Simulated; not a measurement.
All numbers below come from an electronic-structure code, DFT PBE, scalar-relativistic, plane waves, PAW. All cells share a 420 eV cutoff and Γ-centred k meshes spaced at most about 0.3 Å⁻¹ (about 0.25 or finer for metals, 2π included). No spin polarisation.

All energies are static (0 K, no zero-point motion).

Compare these two cells of Ba₂Yb₂Si, each relaxed at this level.

A. Space group P6/mmm (No. 191), hexagonal, a = 5.841 Å, c = 9.609 Å. Ba has 3 Ba at 3.37 Å, 3 Si at 3.37 Å and 6 Yb at 4.43 Å; around Yb lie 1 Si at 2.87 Å, 1 Yb at 3.87 Å and 6 Ba at 4.43 Å; around Si lie 2 Yb at 2.87 Å and 6 Ba at 3.37 Å.

B. Space group I4/mmm (No. 139), tetragonal, a = 4.396 Å, c = 19.552 Å. Ba is surrounded by 4 Ba at 3.11 Å, 4 Yb at 4.02 Å and 4 Ba at 4.40 Å; around Yb lie 1 Yb at 3.04 Å, 4 Si at 3.46 Å and 4 Ba at 4.02 Å; Si has 8 Yb at 3.46 Å.

Question: Which is lower in energy, and by how much?

Answer: A is lower, by 222 meV/atom. A has space group P6/mmm (No. 191), 56.8 Å³/atom and no gap on its mesh; B has space group I4/mmm (No. 139), 37.8 Å³/atom and no gap. The lower one is the more open, so pressure narrows the difference. Even the lower one lies +0.35 eV/atom against the reference forms of the elements (uncorrected), so neither is stable at this level. Both come from invented guesses. The lowest form computed isn't among them: it has space group P-3m1 (No. 164), 44.7 Å³/atom and lies 151 meV/atom below the best shown.

The 4f shell of Yb is treated without a Hubbard U. Cells relaxed within their symmetry can be saddle points. Some candidate types were left out of the draw beforehand, so a known form may be missing.
